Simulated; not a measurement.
## TeO2, relaxed from a CdCl2-type start to space group Fm-3m (read at 0.02 Å)

Method: PBEsol, scalar-relativistic; no spin polarisation; PAW, 420 eV, Γ-centred 10×10×10 mesh, 0.05 eV Gaussian smearing; PAW files: the program's generated set soft_2.

```yaml
crystal:
  lattice:
    - [1.88123, 1.08613, 3.07618]
    - [-1.88123, 1.08613, 3.07618]
    - [0.00000, -2.17226, 3.07618]
  atoms:
    - { symbol: Te, position: [0.00000, 0.00000, 0.00000] }
    - { symbol: O, position: [0.24992, 0.24992, 0.24992] }
    - { symbol: O, position: [0.75008, 0.75008, 0.75008] }
```

The start was a prototype's sites filled with these elements. The Crystallography Open Database lists the compound in space groups Pbca, P41212, so this is a trial structure.

The cell is relaxed to zero pressure at this level.

Elastic constants come from the stress of slightly strained cells with relaxed atoms, in GPa, Voigt order xx, yy, zz, yz, xz, xy in the Cartesian frame of the vectors above. The crystal is cubic, but these axes aren't its cube axes, so the tensor shows more than three constants.

```
269.1 118.4 145.1 -38.1   0.0   0.0
118.4 269.1 145.1  38.1   0.0   0.0
145.1 145.1 241.5   0.0   0.0   0.0
-38.1  38.1   0.0 102.4   0.0   0.0
  0.0   0.0   0.0   0.0 102.4 -38.1
  0.0   0.0   0.0   0.0 -38.1  75.3
```

Work out the Voigt, Reuss and Hill moduli.

Voigt: K = (C11 + C22 + C33 + 2(C12 + C13 + C23))/9 = 177 GPa, G = (C11 + C22 + C33 − C12 − C13 − C23 + 3(C44 + C55 + C66))/15 = 81 GPa. Reuss, from the compliances S = C⁻¹: K = 177 GPa, G = 65 GPa. Hill means: K = 177 GPa, G = 73 GPa.

And Young's modulus, Poisson's ratio, Pugh's ratio and the anisotropy?

E = 9KG/(3K + G) = 192 GPa, ν = (3K − 2G)/(6K + 2G) = 0.32, K/G = 2.44 (over the 1.75 that Pugh's rule, made for metals, takes as the line between brittle and ductile), universal anisotropy index 5G_V/G_R + K_V/K_R − 6 = 1.3. The eigenvalues of C are 48, 68, 97, 129, 186, 532 GPa, all positive.

What sound velocities and Debye temperature follow for a polycrystal?

With a density of 7.027 g/cm³ (mean mass 53.2 u, 12.57 Å³/atom), K = 177.4 and G = 72.7 GPa from the unrounded constants, v_l = √((K + 4G/3)/ρ) = 6250 m/s and v_t = √(G/ρ) = 3220 m/s. The mean [(1/v_l³ + 2/v_t³)/3]^(−1/3) is 3600 m/s, and θ_D = (ħ/k_B)(6π²/V)^(1/3) v_m ≈ 460 K, with V the volume an atom. This is the low-temperature, elastic estimate.

The equation of state, an independent route, gives B0 = 177 GPa, against 177 GPa here.

It took of the order of 4 core-minutes on a shared host.

 Spin–orbit coupling, which matters for such heavy elements, is left out.
